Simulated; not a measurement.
## Energy ranking of Ca2Ge3N structures

These are results of DFT PBE, scalar-relativistic, plane waves, PAW, not measurements. All cells share a 420 eV cutoff and Γ-centred k meshes spaced at most about 0.3 Å⁻¹ (about 0.25 or finer for metals, 2π included). No spin polarisation.

The zero of energy is the elements' standard structures at the same level (N₂ as a molecule); no fitted shifts are applied.

These are static total energies at zero pressure. The comparison covers the computed candidates alone. The k mesh leaves some 4 meV/atom of noise in the energy of each metallic cell. A magnetic state wasn't ruled out in cells without spin, among them P-3m1, P-6m2, R-3m, P4/mmm, P6/mmm at 21.5 Å³/atom and others.

Invented guesses were relaxed alike, and ends that match in structure were merged. ΔE counts from the first row. Coordination counts Ge or N atoms around Ca (for each partner element, those within 1.25 times its shortest distance or 1.15 times the sum of covalent radii, where it is the nearest in units of that sum or under 1.3; a plus sign parts groups by distance over the sum of covalent radii). The ends were matched against large subsets of the Crystallography Open Database and the Materials Project, so a missing match doesn't prove that a structure is unreported.

| # | reached from | type and space group | atoms | Å³/atom | coordination | ΔE (meV/atom) | gap on mesh (eV) | in databases |
| --- | --- | --- | --- | --- | --- | --- | --- | --- |
| 1 | Li3YBi2 type (P-3m1) | P-3m1 (No. 164) | 6 | 20.5 | Ca 3+3 | 0 | 0.00 | no match |
| 2 | Eu2Ge3Au type (P-6m2) | P-6m2 (No. 187) | 6 | 20.5 | Ca 12 | 292 | 0.00 | no match |
| 3 | Er2Al3Ga type (R-3m) | R-3m (No. 166) | 6 | 19.1 | Ca 9 | 462 | 0.00 | no match |
| 4 | random cell | P4/mmm (No. 123) | 6 | 24.8 | Ca 4 | 601 | 0.00 | no match |
| 5 | HfCo3B2 type (P6/mmm) | P6/mmm (No. 191) | 6 | 21.5 | Ca 9 | 837 | 0.00 | no match |
| 6 | random cell | P6/mmm (No. 191) | 6 | 36.0 | Ca 3 | 876 | 0.00 | no match |
| 7 | random cell | P-4m2 (No. 115) | 6 | 29.8 | Ca 3 | 881 | 0.00 | no match |

The lowest: Space group P-3m1 (No. 164), trigonal, a = 3.539 Å, c = 11.354 Å. Around Ca lie 3 N at 2.40 Å, 3 Ca at 3.24 Å and 3 Ge at 3.36 Å; Ge on a site of symmetry 3m is surrounded by 3 Ge at 2.69 Å; Ge on a site of symmetry -3m has 6 Ge at 2.69 Å; around N lie 6 Ca at 2.40 Å. Its energy over the elements is −0.35 eV/atom. Whether it is stable depends on the other phases of the system, which aren't compared here. An observed structure of this formula, if there is one, may be missing.

```
Ca Ge N
1.0
     3.53879    0.00000    0.00000
    -1.76939    3.06468    0.00000
     0.00000    0.00000   11.35410
Ca Ge N
2 3 1
Direct
  0.66667 0.33333 0.88908
  0.33333 0.66667 0.11092
  0.66667 0.33333 0.34631
  0.33333 0.66667 0.65369
  0.00000 0.00000 0.50000
  0.00000 0.00000 0.00000
```

The second: Space group P-6m2 (No. 187), hexagonal, a = 4.153 Å, c = 8.249 Å. Ca is surrounded by 3 Ge at 3.06 Å, 3 N at 3.06 Å and 6 Ge at 3.27 Å; Ge on its first site is surrounded by 3 Ge at 2.40 Å and 6 Ca at 3.27 Å; Ge on its second site has 3 N at 2.40 Å and 6 Ca at 3.06 Å; N has 3 Ge at 2.40 Å and 6 Ca at 3.06 Å; 1 more site not described. Counting Ge or N atoms around Ca, the first has Ca 3+3 and the second has Ca 12. The second holds Ge–Ge nets (shortest 2.40 Å); in the first the shortest Ge–Ge distance is 2.69 Å, near bonding range too. Cells relaxed within their symmetry can be saddle points. Some types were kept out of the candidates beforehand, so the set may lack a known form.
